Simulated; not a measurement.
All numbers below come from DFT PBE, scalar-relativistic, plane waves, PAW. Cutoff 420 eV, Γ-centred meshes of about 0.25 Å⁻¹ or finer for metals and 0.3 Å⁻¹ for insulators (2π included), Gaussian smearing. No spin polarisation.

Relaxed forms of Nb2PdSe5:

Cell 1.

```
Nb Pd Se
1.0
     6.88622    0.00000    0.00000
    -3.44311    5.96364    0.00000
     0.00000    0.00000    7.06201
Nb Pd Se
2 1 5
Cartesian
  0.0000 3.9758 5.3438
  3.4431 1.9879 5.3438
  0.0000 0.0000 5.5588
  0.0000 3.9758 3.0568
  3.4431 1.9879 3.0568
  2.3254 0.0000 6.3805
  -1.1627 2.0139 6.3805
  2.2804 3.9497 6.3805
```

Cell 2.

```
Nb Pd Se
1.0
    -2.33331    2.33331    6.71837
     2.33331   -2.33331    6.71837
     2.33331    2.33331   -6.71837
Nb Pd Se
2 1 5
Direct
  0.75433 0.75433 0.00000
  0.24567 0.24567 0.00000
  0.00000 0.00000 0.00000
  0.50000 0.50000 0.00000
  0.85912 0.35912 0.50000
  0.35912 0.85912 0.50000
  0.14088 0.64088 0.50000
  0.64088 0.14088 0.50000
```

Task: How do gap and energy differ between these forms?

Result: Gaps on the mesh: 0.68 eV for cell 1, none for cell 2. Lowest in energy is cell 1; cell 2 lies 62 meV/atom higher. The lowest form also has the widest gap. Counting Se atoms around Nb and Pd (those within 1.25 times the shortest such distance or 1.15 times the sum of covalent radii, 1.27 where that leaves under three; a plus sign parts nearer from farther groups): cell 1 (P31m, 36.3 Å³/atom) has Nb 1+3, Pd 3; cell 2 (I4/mmm, 18.3 Å³/atom) has Nb 8, Pd 8+4.

Gaps are read on each cell's k mesh and can be smaller between its points; Kohn–Sham gaps at this level usually fall short of measured ones, and a small gap can close altogether. Weakly bound directions are ill-defined at this level, which has no dispersion term (P31m), and this can change margins and order among such cells. Trial moments fell under 0.15 μB along the way in I4/mmm; another start might hold them. With atoms moved at random, cell 1 went lower on a coarse mesh, which no converged run confirmed. Other cells relaxed within their symmetry can be saddle points. Some candidate types were left out of the draw beforehand, so a known form may be missing.

The gap in the P31m form fits a simple electron count. Its selenium atoms form no Se–Se bonds, so they can be taken as selenide. This suggests pentavalent niobium with an empty d shell and zerovalent palladium with a filled one, for which threefold coordination is reasonable. The 0.68 eV gap then probably separates filled Se p and Pd d states from empty Nb d states. The short bond from niobium to its terminal selenium points to multiple bonding.

In I4/mmm, palladium sits in an oversized cage whose Pd–Se contacts are all far longer than normal bonds, so its high neighbour count does not mean strong bonding. This poor fit probably contributes to the 62 meV/atom penalty, despite the much denser packing.

Nb2PdSe5 is known as a metallic, superconducting chain compound with square-planar palladium. Neither cell has that structure, so the gapped lowest form most likely reflects the choice of candidates and is no evidence that the real compound is a semiconductor.

Wall time of the runs with 8 atoms in the input, where recorded: PBE single point (2 runs), 71 to 72 s each; PBE cell relaxation (2 runs), 5.2 to 5.7 min each. They ran on one thread of Intel Xeon Platinum 8375C (Ice Lake). Launch command: `dft run input.yaml --threads 1 --pin off --max-ram 2560MiB --backend cpu --events-out ev --progress --plain --runs-dir out`. The times give a sense of scale, and aren't a controlled comparison. The hosts were shared, so the times are rough. The program was a development build.
